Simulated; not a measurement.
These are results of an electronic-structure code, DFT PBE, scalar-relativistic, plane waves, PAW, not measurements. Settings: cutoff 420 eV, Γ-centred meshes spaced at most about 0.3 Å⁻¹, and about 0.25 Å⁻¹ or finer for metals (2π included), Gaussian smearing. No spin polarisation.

Temperature and zero-point effects are left out.

Question: Order these relaxed structures of Si2Bi2Se by energy, lowest first, with the energy over the lowest of them.
A.

```
Si Bi Se
1.0
    -1.87710    1.87710    8.39485
     1.87710   -1.87710    8.39485
     1.87710    1.87710   -8.39485
Si Bi Se
2 2 1
Direct
  0.75000 0.25000 0.50000
  0.25000 0.75000 0.50000
  0.39187 0.39187 0.00000
  0.60813 0.60813 0.00000
  0.00000 0.00000 0.00000
```

B.

```
Si Bi Se
1.0
    -2.11719    6.06302    3.07124
     2.11719   -6.06302    3.07124
     2.11719    6.06302   -3.07124
Si Bi Se
2 2 1
Cartesian
  0.0000 7.9745 0.1190
  0.0000 4.1516 0.1190
  2.1172 4.3047 -1.6219
  0.0000 1.7583 1.4494
  0.0000 6.0630 1.4702
```

C.

```
Si Bi Se
1.0
     8.03493   -1.92086    0.00000
     8.03493    1.92086    0.00000
    -1.11606    0.00000    4.17800
Si Bi Se
2 2 1
Direct
  0.24938 0.24938 0.83408
  0.75062 0.75062 0.16592
  0.61396 0.61396 0.44349
  0.38604 0.38604 0.55651
  0.00000 0.00000 0.00000
```

Answer: B (0 meV/atom), C (53 meV/atom), A (125 meV/atom). Forms: B Imm2; C C2/m; A I4/mmm. Counting Bi or Si atoms around Se (for each partner element, those within 1.25 times its shortest distance or 1.15 times the sum of covalent radii, where it is the nearest in units of that sum or under 1.3; the shortest distance is added where it exceeds 1.18 times the sum of covalent radii): B has Se 2; C has Se 4; A has Se 8 from 3.2 Å. C holds Si–Si chains (shortest 2.39 Å) (bonds between like non-metal atoms; other contacts aren't counted). All come from invented guesses. The lowest form computed isn't among them: it has space group Cmc2_1 (No. 36), 31.2 Å³/atom and lies 6 meV/atom below the best shown. Even the lowest of the cells shown lies +0.10 eV/atom against the elements.

These runs have no spin–orbit coupling, which can matter for Bi. Cells relaxed within their symmetry can be saddle points. Some candidate types were left out of the draw beforehand, so a known form may be missing.
